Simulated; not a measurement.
This is a relaxation of cell and atoms with a plane-wave code on anatase WS2; the level of theory is PBEsol. The start is a rough guess from atomic radii.

```yaml
crystal:
  lattice:
    - [-2.75064258, 2.75064258, 6.9041128758]
    - [2.75064258, -2.75064258, 6.9041128758]
    - [2.75064258, 2.75064258, -6.9041128758]
  atoms:
    - { symbol: W, position: [0.75, 0.25, 0.5] }
    - { symbol: W, position: [0.0, 0.0, 0.0] }
    - { symbol: S, position: [0.542, 0.042, 0.5] }
    - { symbol: S, position: [0.792, 0.792, 0.0] }
    - { symbol: S, position: [0.208, 0.208, 0.0] }
    - { symbol: S, position: [0.958, 0.458, 0.5] }
kpoints:
  mp_grid: { grid: [6, 6, 6] }
hamiltonian:
  xc: pbesol
scf:
  occupations: { method: fermi_dirac, width: 0.03 }
relax:
  f_tol: 0.01
  cell: {}
  max_steps: 120
output:
  write_density: true
  write_potential: true
  elf: true
  volumetric_format: npy
```

The trajectory has 16 recorded frames, each with positions in Å and forces in eV/Å. The last, and any step after a large change of cell, is solved on a basis re-selected at its cell; pressure is positive in compression.

Step 1: energy 0.0 meV/atom from step 1, largest force component 1.565 eV/Å, pressure -21.06 GPa
```xyz
6
Lattice="-2.7506 2.7506 6.9041 2.7506 -2.7506 6.9041 2.7506 2.7506 -6.9041" Properties=species:S:1:pos:R:3:forces:R:3 pbc="T T T"
W     0.0000    2.7506    3.4521    0.0000    0.0000    0.0000
W     0.0000    0.0000    0.0000    0.0000    0.0000    0.0000
S     0.0000    2.7506    0.5799    0.0000    0.0000    1.5645
S     0.0000    0.0000   10.9361    0.0000    0.0000    1.5645
S     0.0000    0.0000    2.8721    0.0000    0.0000   -1.5645
S     0.0000    2.7506    6.3242    0.0000    0.0000   -1.5645
```

Step 2: energy -687.9 meV/atom from step 1, largest force component 1.333 eV/Å, pressure -20.86 GPa
```xyz
6
Lattice="-2.6292 2.6292 6.5676 2.6292 -2.6292 6.5676 2.6292 2.6292 -6.5676" Properties=species:S:1:pos:R:3:forces:R:3 pbc="T T T"
W     0.0000    2.6292    3.2838    0.0000    0.0000    0.0000
W     0.0000    0.0000    0.0000    0.0000    0.0000    0.0000
S     0.0000    2.6292    0.6303    0.0000    0.0000    1.3328
S     0.0000    0.0000   10.4817    0.0000    0.0000    1.3328
S     0.0000    0.0000    2.6534    0.0000    0.0000   -1.3328
S     0.0000    2.6292    5.9372    0.0000    0.0000   -1.3328
```

Step 3: energy -1182.5 meV/atom from step 1, largest force component 0.417 eV/Å, pressure -16.30 GPa
```xyz
6
Lattice="-2.5260 2.5260 6.2273 2.5260 -2.5260 6.2273 2.5260 2.5260 -6.2273" Properties=species:S:1:pos:R:3:forces:R:3 pbc="T T T"
W     0.0000    2.5260    3.1137    0.0000    0.0000    0.0000
W     0.0000    0.0000    0.0000    0.0000    0.0000    0.0000
S     0.0000    2.5260    0.6568    0.0000    0.0000    0.4168
S     0.0000    0.0000    9.9977    0.0000    0.0000    0.4168
S     0.0000    0.0000    2.4569    0.0000    0.0000   -0.4168
S     0.0000    2.5260    5.5705    0.0000    0.0000   -0.4168
```

Step 4: energy -1476.4 meV/atom from step 1, largest force component 0.646 eV/Å, pressure -6.14 GPa
```xyz
6
Lattice="-2.3914 2.3914 5.9381 2.3914 -2.3914 5.9381 2.3914 2.3914 -5.9381" Properties=species:S:1:pos:R:3:forces:R:3 pbc="T T T"
W     0.0000    2.3914    2.9690    0.0000    0.0000    0.0000
W     0.0000    0.0000    0.0000    0.0000    0.0000    0.0000
S     0.0000    2.3914    0.6144    0.0000    0.0000   -0.6463
S     0.0000    0.0000    9.5216    0.0000    0.0000   -0.6463
S     0.0000    0.0000    2.3546    0.0000    0.0000    0.6463
S     0.0000    2.3914    5.3237    0.0000    0.0000    0.6463
```

Step 5: energy -1512.1 meV/atom from step 1, largest force component 0.361 eV/Å, pressure +5.55 GPa
```xyz
6
Lattice="-2.2581 2.2581 5.8506 2.2581 -2.2581 5.8506 2.2581 2.2581 -5.8506" Properties=species:S:1:pos:R:3:forces:R:3 pbc="T T T"
W     0.0000    2.2581    2.9253    0.0000    0.0000    0.0000
W     0.0000    0.0000    0.0000    0.0000    0.0000    0.0000
S     0.0000    2.2581    0.4970    0.0000    0.0000    0.3606
S     0.0000    0.0000    9.2729    0.0000    0.0000    0.3606
S     0.0000    0.0000    2.4282    0.0000    0.0000   -0.3606
S     0.0000    2.2581    5.3535    0.0000    0.0000   -0.3606
```

Step 6: energy -1541.5 meV/atom from step 1, largest force component 0.101 eV/Å, pressure -1.28 GPa
```xyz
6
Lattice="-2.3289 2.3289 5.8021 2.3289 -2.3289 5.8021 2.3289 2.3289 -5.8021" Properties=species:S:1:pos:R:3:forces:R:3 pbc="T T T"
W     0.0000    2.3289    2.9011    0.0000    0.0000    0.0000
W     0.0000    0.0000    0.0000    0.0000    0.0000    0.0000
S     0.0000    2.3289    0.5107    0.0000    0.0000   -0.1012
S     0.0000    0.0000    9.2139    0.0000    0.0000   -0.1012
S     0.0000    0.0000    2.3904    0.0000    0.0000    0.1012
S     0.0000    2.3289    5.2915    0.0000    0.0000    0.1012
```

Step 7: energy -1545.1 meV/atom from step 1, largest force component 0.125 eV/Å, pressure -0.36 GPa
```xyz
6
Lattice="-2.3279 2.3279 5.7298 2.3279 -2.3279 5.7298 2.3279 2.3279 -5.7298" Properties=species:S:1:pos:R:3:forces:R:3 pbc="T T T"
W     0.0000    2.3279    2.8649    0.0000    0.0000    0.0000
W     0.0000    0.0000    0.0000    0.0000    0.0000    0.0000
S     0.0000    2.3279    0.4783    0.0000    0.0000   -0.1249
S     0.0000    0.0000    9.0729    0.0000    0.0000   -0.1249
S     0.0000    0.0000    2.3866    0.0000    0.0000    0.1249
S     0.0000    2.3279    5.2515    0.0000    0.0000    0.1249
```

Step 8: energy -1559.1 meV/atom from step 1, largest force component 0.361 eV/Å, pressure +1.02 GPa
```xyz
6
Lattice="-2.3483 2.3483 5.3927 2.3483 -2.3483 5.3927 2.3483 2.3483 -5.3927" Properties=species:S:1:pos:R:3:forces:R:3 pbc="T T T"
W     0.0000    2.3483    2.6964    0.0000    0.0000    0.0000
W     0.0000    0.0000    0.0000    0.0000    0.0000    0.0000
S     0.0000    2.3483    0.3262    0.0000    0.0000   -0.3615
S     0.0000    0.0000    8.4153    0.0000    0.0000   -0.3615
S     0.0000    0.0000    2.3701    0.0000    0.0000    0.3615
S     0.0000    2.3483    5.0665    0.0000    0.0000    0.3615
```

Step 9: energy -1576.6 meV/atom from step 1, largest force component 0.600 eV/Å, pressure +1.00 GPa
```xyz
6
Lattice="-2.3724 2.3724 5.0557 2.3724 -2.3724 5.0557 2.3724 2.3724 -5.0557" Properties=species:S:1:pos:R:3:forces:R:3 pbc="T T T"
W     0.0000    2.3724    2.5278    0.0000    0.0000    0.0000
W     0.0000    0.0000    0.0000    0.0000    0.0000    0.0000
S     0.0000    2.3724    0.1709    0.0000    0.0000   -0.5997
S     0.0000    0.0000    7.7544    0.0000    0.0000   -0.5997
S     0.0000    0.0000    2.3570    0.0000    0.0000    0.5997
S     0.0000    2.3724    4.8848    0.0000    0.0000    0.5997
```

Step 10: energy -1609.5 meV/atom from step 1, largest force component 0.370 eV/Å, pressure -1.58 GPa
```xyz
6
Lattice="-2.3796 2.3796 4.8463 2.3796 -2.3796 4.8463 2.3796 2.3796 -4.8463" Properties=species:S:1:pos:R:3:forces:R:3 pbc="T T T"
W     0.0000    2.3796    2.4232    0.0000    0.0000    0.0000
W     0.0000    0.0000    0.0000    0.0000    0.0000    0.0000
S     0.0000    2.3796    0.0272    0.0000    0.0000   -0.3703
S     0.0000    0.0000    7.2966    0.0000    0.0000   -0.3703
S     0.0000    0.0000    2.3960    0.0000    0.0000    0.3703
S     0.0000    2.3796    4.8191    0.0000    0.0000    0.3703
```

Step 11: energy -1637.9 meV/atom from step 1, largest force component 0.339 eV/Å, pressure -0.41 GPa
```xyz
6
Lattice="-2.3701 2.3701 4.6078 2.3701 -2.3701 4.6078 2.3701 2.3701 -4.6078" Properties=species:S:1:pos:R:3:forces:R:3 pbc="T T T"
W     0.0000    2.3701    2.3039    0.0000    0.0000    0.0000
W     0.0000    0.0000    0.0000    0.0000    0.0000    0.0000
S     0.0000    2.3701   -0.1038    0.0000    0.0000   -0.3391
S     0.0000    0.0000    6.8080    0.0000    0.0000   -0.3391
S     0.0000    0.0000    2.4077    0.0000    0.0000    0.3391
S     0.0000    2.3701    4.7116    0.0000    0.0000    0.3391
```

Step 12: energy -1645.6 meV/atom from step 1, largest force component 0.033 eV/Å, pressure +2.12 GPa
```xyz
6
Lattice="-2.3446 2.3446 4.4335 2.3446 -2.3446 4.4335 2.3446 2.3446 -4.4335" Properties=species:S:1:pos:R:3:forces:R:3 pbc="T T T"
W     0.0000    2.3446    2.2167    0.0000    0.0000    0.0000
W     0.0000    0.0000    0.0000    0.0000    0.0000    0.0000
S     0.0000    2.3446   -0.2239    0.0000    0.0000    0.0335
S     0.0000    0.0000    6.4263    0.0000    0.0000    0.0335
S     0.0000    0.0000    2.4406    0.0000    0.0000   -0.0335
S     0.0000    2.3446    4.6574    0.0000    0.0000   -0.0335
```

Step 13: energy -1647.7 meV/atom from step 1, largest force component 0.030 eV/Å, pressure -0.64 GPa
```xyz
6
Lattice="-2.3613 2.3613 4.4753 2.3613 -2.3613 4.4753 2.3613 2.3613 -4.4753" Properties=species:S:1:pos:R:3:forces:R:3 pbc="T T T"
W     0.0000    2.3613    2.2377    0.0000    0.0000    0.0000
W     0.0000    0.0000    0.0000    0.0000    0.0000    0.0000
S     0.0000    2.3613   -0.2018    0.0000    0.0000    0.0303
S     0.0000    0.0000    6.5112    0.0000    0.0000    0.0303
S     0.0000    0.0000    2.4395    0.0000    0.0000   -0.0303
S     0.0000    2.3613    4.6771    0.0000    0.0000   -0.0303
```

Step 14 (rejected): energy -1626.0 meV/atom from step 1, largest force component 0.344 eV/Å, pressure +4.18 GPa
```xyz
6
Lattice="-2.3336 2.3336 4.6835 2.3336 -2.3336 4.6835 2.3336 2.3336 -4.6835" Properties=species:S:1:pos:R:3:forces:R:3 pbc="T T T"
W     0.0000    2.3336    2.3417    0.0000    0.0000    0.0000
W     0.0000    0.0000    0.0000    0.0000    0.0000    0.0000
S     0.0000    2.3336   -0.0766    0.0000    0.0000   -0.3440
S     0.0000    0.0000    6.9486    0.0000    0.0000   -0.3440
S     0.0000    0.0000    2.4183    0.0000    0.0000    0.3440
S     0.0000    2.3336    4.7601    0.0000    0.0000    0.3440
```

Step 15: energy -1647.8 meV/atom from step 1, largest force component 0.001 eV/Å, pressure -0.01 GPa
```xyz
6
Lattice="-2.3574 2.3574 4.4795 2.3574 -2.3574 4.4795 2.3574 2.3574 -4.4795" Properties=species:S:1:pos:R:3:forces:R:3 pbc="T T T"
W     0.0000    2.3574    2.2398    0.0000    0.0000    0.0000
W     0.0000    0.0000    0.0000    0.0000    0.0000    0.0000
S     0.0000    2.3574   -0.1984    0.0000    0.0000    0.0009
S     0.0000    0.0000    6.5208    0.0000    0.0000    0.0009
S     0.0000    0.0000    2.4382    0.0000    0.0000   -0.0009
S     0.0000    2.3574    4.6780    0.0000    0.0000   -0.0009
```

Step 16: energy -1647.2 meV/atom from step 1, largest force component 0.000 eV/Å, pressure -0.01 GPa
```xyz
6
Lattice="-2.3574 2.3574 4.4795 2.3574 -2.3574 4.4795 2.3574 2.3574 -4.4795" Properties=species:S:1:pos:R:3:forces:R:3 pbc="T T T"
W     0.0000    2.3574    2.2398    0.0000    0.0000    0.0000
W     0.0000    0.0000    0.0000    0.0000    0.0000    0.0000
S     0.0000    2.3574   -0.1984    0.0000    0.0000    0.0004
S     0.0000    0.0000    6.5208    0.0000    0.0000    0.0004
S     0.0000    0.0000    2.4382    0.0000    0.0000   -0.0004
S     0.0000    2.3574    4.6780    0.0000    0.0000   -0.0004
```

In 15 steps the volume changed by -52.3 %; between the first SCF and the last, each on a basis chosen for its cell, the energy fell by 1647 meV an atom. Final cell: it is tetragonal, I4_1/amd (No. 141); a = 4.715 Å, c = 8.959 Å in the conventional setting, 16.60 Å³ an atom. W is surrounded by 6 S at 2.37–2.44 Å; S is surrounded by 3 W at 2.37–2.44 Å.

Run as `dft run input.yaml --threads 2 --pin off --max-ram 2211MiB --backend cpu --events-out ev --progress --plain --runs-dir out`. It took 3.6 min on 2 threads of Intel(R) Xeon(R) Processor @ 2.50GHz (Skylake/Cascade Lake), on a shared host; peak host memory 0.64 GiB.

All values are calculated for a non-magnetic cell, which may be hypothetical.

Overlapping bands make a metal at that level, for which these meshes are coarse; small forces, stresses and energy differences are uncertain.
